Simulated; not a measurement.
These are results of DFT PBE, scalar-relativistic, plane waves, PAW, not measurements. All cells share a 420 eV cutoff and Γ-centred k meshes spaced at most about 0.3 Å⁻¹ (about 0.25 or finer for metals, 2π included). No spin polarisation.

These are static total energies at zero pressure.

Task: Order these relaxed structures of Al3Cu2 by energy, lowest first, with the energy over the lowest of them.
A.

```
CELL_PARAMETERS angstrom
6.17352 0.00000 0.00000
0.00000 6.17352 0.00000
0.00000 0.00000 3.74578
ATOMIC_POSITIONS crystal
Al 0.00000 0.00000 0.00000
Al 0.89486 0.69374 0.50000
Al 0.10514 0.30625 0.50000
Al 0.30625 0.89486 0.50000
Al 0.69374 0.10514 0.50000
Al 0.50000 0.50000 0.50000
Cu 0.20048 0.59929 0.00000
Cu 0.40071 0.20048 0.00000
Cu 0.59929 0.79952 0.00000
Cu 0.79952 0.40071 0.00000
```

B.

```
CELL_PARAMETERS angstrom
2.77759 0.00000 0.00000
-1.38879 2.40546 0.00000
0.00000 0.00000 21.77485
ATOMIC_POSITIONS crystal
Al 0.33333 0.66667 0.75000
Al 0.33333 0.66667 0.13921
Al 0.33333 0.66667 0.36079
Al 0.66667 0.33333 0.86079
Al 0.66667 0.33333 0.25000
Al 0.66667 0.33333 0.63921
Cu 0.33333 0.66667 0.95385
Cu 0.33333 0.66667 0.54615
Cu 0.66667 0.33333 0.04615
Cu 0.66667 0.33333 0.45385
```

C.

```
CELL_PARAMETERS angstrom
2.82698 0.00000 0.00000
-1.41349 2.44824 0.00000
0.00000 0.00000 20.80325
ATOMIC_POSITIONS crystal
Al 0.33333 0.66667 0.05565
Al 0.33333 0.66667 0.25000
Al 0.33333 0.66667 0.44435
Al 0.66667 0.33333 0.75000
Al 0.66667 0.33333 0.94435
Al 0.66667 0.33333 0.55565
Cu 0.33333 0.66667 0.65329
Cu 0.33333 0.66667 0.84671
Cu 0.66667 0.33333 0.15329
Cu 0.66667 0.33333 0.34671
```

D.

```
CELL_PARAMETERS angstrom
3.25633 0.00000 0.00000
0.00000 3.25633 0.00000
0.00000 0.00000 7.71119
ATOMIC_POSITIONS crystal
Al 0.00000 0.00000 0.31875
Al 0.00000 0.00000 0.68126
Al 0.50000 0.50000 0.00000
Cu 0.00000 0.00000 0.00000
Cu 0.50000 0.50000 0.50000
```

Result: A (0 meV/atom), C (29 meV/atom), B (82 meV/atom), D (215 meV/atom). Forms: A P4/m; C P6_3/mmc; B P6_3/mmc; D P4/mmm. Counting all near atoms (those within 1.25 times the shortest distance at each site; a plus sign parts nearer from farther groups; a slash parts the counts of unlike sites): A has Al 12, Cu 12; C has Al 12, Cu 12; B has Al 12, Cu 12; D has Al 4/6, Cu 6/8+4. All come from invented guesses. The lowest form computed isn't among them: it has space group P-3m1 (No. 164), 15.0 Å³/atom, is reached from a Materials Project cell and lies 75 meV/atom below the best shown.

For metals, differences of a few meV/atom aren't resolved. Cells relaxed within their symmetry can be saddle points. Some structure types and database cells were kept out of the candidates from the start, so a known form may be missing.
